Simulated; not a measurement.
Level of theory: DFT PBE, scalar-relativistic, plane waves, PAW, and for the lanthanide a 4f-in-core norm-conserving potential. All cells share a 660 eV cutoff and Γ-centred k meshes spaced about 0.3 Å⁻¹ or finer (0.25 for metals, 2π included). No spin polarisation.

All energies are static (0 K, no zero-point motion).

Two relaxed structures of PrYSe₃:

A.

```yaml
crystal:
  lattice:
    - [4.65104, 0.00000, 0.00000]
    - [-2.32552, 4.02792, 0.00000]
    - [0.00000, 0.00000, 7.58564]
  atoms:
    - { symbol: Pr, position: [0.00000, 0.00000, 0.34431] }
    - { symbol: Y, position: [0.66667, 0.33333, 0.86979] }
    - { symbol: Se, position: [0.33333, 0.66667, 0.10608] }
    - { symbol: Se, position: [0.00000, 0.00000, 0.76333] }
    - { symbol: Se, position: [0.66667, 0.33333, 0.48249] }
```

B.

```yaml
crystal:
  lattice:
    - [4.17167, 0.00000, 0.00000]
    - [0.37474, 5.89347, 0.00000]
    - [0.39248, 1.67322, 6.09242]
  atoms:
    - { symbol: Pr, position: [0.50000, 0.50000, 0.50000] }
    - { symbol: Y, position: [0.50000, 0.00000, 0.00000] }
    - { symbol: Se, position: [0.02367, 0.14809, 0.68458] }
    - { symbol: Se, position: [0.97633, 0.85191, 0.31542] }
    - { symbol: Se, position: [0.50000, 0.50000, 0.00000] }
```

**Question.** Which form is favoured at zero pressure, and by what margin per atom?

**Answer.** A is lower, by 149 meV/atom. A has space group P3m1 (No. 156), 28.4 Å³/atom and a gap of 1.35 eV on its mesh; B has space group P-1 (No. 2), 30.0 Å³/atom and no gap. Counting Se atoms around Pr and Y (those within 1.25 times the shortest such distance or 1.15 times the sum of covalent radii, 1.27 where that leaves under three; a plus sign parts nearer from farther groups), A has Pr 3+4, Y 4+3 and B has Pr 6, Y 6. The denser one is the lower, and pressure would at first widen the difference. Both come from trial cells of a structure search.

Kohn–Sham gaps at this level usually fall short of measured ones. The zero gap of P-1 may come from the functional, which often closes small gaps, or the cell may be a true semimetal. With atoms moved at random, A came back. B had no clear such test and can be a saddle point.

The lanthanide is trivalent by construction, without f bands, f moments or other valences.

Timing: of two of the runs behind this (PBE cell relaxation; inputs of 5 atoms), the shorter took 21 min of wall time and the longer 23 min, on one thread of Arm Neoverse V1. Launch command: `dft run input.yaml --threads 1 --pin off --max-ram 2816MiB --backend cpu --events-out ev --progress --plain --runs-dir out`. The hosts were shared with other jobs. The program was a development build.
